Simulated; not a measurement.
Gd4Mg11 with hamiltonian.xc, hamiltonian.hubbard changed

Computed with a plane-wave PAW code (scalar-relativistic, PAW set soft_2): PBE, collinear spin, 420 eV cutoff, k-mesh 3×3×3. These are the settings of the reference run.

Cell:

```
cell
1.0
     0.0000   -7.3566    0.0000
     0.0000    0.0000   -7.3566
     7.3566    0.0000    0.0000
Gd Mg
4 11
Direct
  0.0002 0.0031 0.0360
  0.4984 0.9958 0.4914
  0.0001 0.5424 0.5006
  0.5015 0.4702 0.9684
  0.5000 0.0147 0.0026
  0.9995 0.4987 0.9944
  0.5001 0.5054 0.5104
  0.2456 0.2681 0.2677
  0.7853 0.2255 0.7212
  0.2490 0.7704 0.7650
  0.7255 0.7355 0.2315
  0.7512 0.7718 0.7636
  0.2747 0.7341 0.2302
  0.7546 0.2666 0.2690
  0.2155 0.2274 0.7231
```

The reference run of this cell is solved again as a single point with these keys changed:

| key | reference run | changed run |
| --- | --- | --- |
| hamiltonian.xc | pbe | pbesol |
| hamiltonian.hubbard | not typed | {sites: [{species: Gd, l: f, u_eff: 2.0}], double_counting: fll} |

Problem. How far do the results move?

Solution. 

| quantity | reference run | changed run |
| --- | --- | --- |
| largest force (eV/Å) | 0.01 | 0.02 |
| gap on the mesh (eV) | 0.00 | 0.00 |
| moment of the cell (μB) | 29.95 | 30.31 |

The Hamiltonian isn't the same, so energies aren't compared. It took 15 iterations.

Caveats: the reference run: Gd without a U keeps its half-filled shell, but its 4f levels lie too near the Fermi level; the reference run: open f or d shells may hold a state above the lowest; a single point, atoms not relaxed again; a change of U can also leave the f or d shell in another state.

Timing: 4 timed runs behind this (inputs of 4 to 16 atoms) took 5.9 s to 2.6 min of wall time each, on 8 threads of Intel Xeon Platinum 8259CL (Skylake/Cascade Lake). For example: PBE cell relaxation (4 atoms), 5.9 s; PBE single point (16 atoms), 8.4 s; PBE relaxation (15 atoms), 2.6 min. Each time covers all that its run computed. The hosts were shared, so the times are rough. The program was a development build.
